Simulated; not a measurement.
All cells: G0W0@PBE, full frequency by contour deformation, hard PAW set made for 700 eV, band sums completed; response cutoff 200 eV, empty bands to 110 eV before completion, primitive cells on a 4×4×4 mesh, no spin-orbit coupling. Band edges are those of the mesh. The build that completes the sums treats q → 0 its own way. The mesh is coarse, the sums aren't at the basis limit and many cells are compressed or hypothetical, so the values aren't those of the ambient crystals.

Problem. Order these cells by the G0W0 gap between the Kohn-Sham band edges, smallest first.
A. LiH (Fm-3m), 2 atoms, 8.5 Å³ an atom
B. BaS (Fm-3m), 2 atoms, 31.6 Å³ an atom
C. Rb$_{2}$O (Fm-3m), 3 atoms, 18.6 Å³ an atom

Solution. B (3.59 eV), C (4.21 eV), A (4.86 eV).

This ran on a trial build of the method. Model cells at fixed atoms, which needn't be the relaxed known crystals.
